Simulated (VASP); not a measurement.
Here is a VASP 6.6.1 calculation.

File INCAR:

```
ALGO = Normal
BPARAM = 20.0
CPARAM = 0.0093
EDIFF = 1E-6
EDIFFG = -0.005
ENCUT = 600
GGA = PS
IBRION = 2
ISIF = 3
ISMEAR = -1
IVDW_NL = 2
LASPH = T
LCHARG = F
LREAL = F
LUSE_VDW = T
LWAVE = F
NELM = 60
NSW = 60
PREC = Accurate
SIGMA = 0.05
```

KPOINTS

```
k-points
0
Gamma
  7 7 7
```

File POSCAR:

```
SnS
1.0
    3.6631762100      0.0000000000      0.0000000000
    0.0000000000      3.6631762100      0.0000000000
    0.0000000000      0.0000000000      3.6631762100
Sn S
1 1
Direct
    0.0000000000      0.0000000000      0.0000000000
    0.5000000000      0.5000000000      0.5000000000
```

Potentials or basis: VASP PAW PBE potentials, release 64 (Sn_d, S).

The run is started by

```console
$ cat potpaw_PBE.64/Sn_d/POTCAR potpaw_PBE.64/S/POTCAR > POTCAR
$ mpirun -np 1 vasp_std > vasp.out
```

Q: Predict the relaxed volume.

A: 21.09 Å³/atom.

Q: Predict the band gap on the k mesh.

A: None (metal or under the smearing width).

Final structure:
```xyz
2
Lattice="3.4807 0.0000 0.0000 0.0000 3.4807 0.0000 0.0000 0.0000 3.4807" Properties=species:S:1:pos:R:3 pbc="T T T"
Sn    0.0000    0.0000    0.0000
S     1.7404    1.7404    1.7404
```

Caveat: the PAW data sets were made with another functional, which shifts forces and pressure a little; pairwise dispersion overbinds metals, which lowers pressure and volume.

The VASP run behind this (2 atoms in its input) took 7.2 min on one MPI rank of Intel Xeon Platinum 8259CL (Skylake/Cascade Lake). The host was shared, so the time is rough.
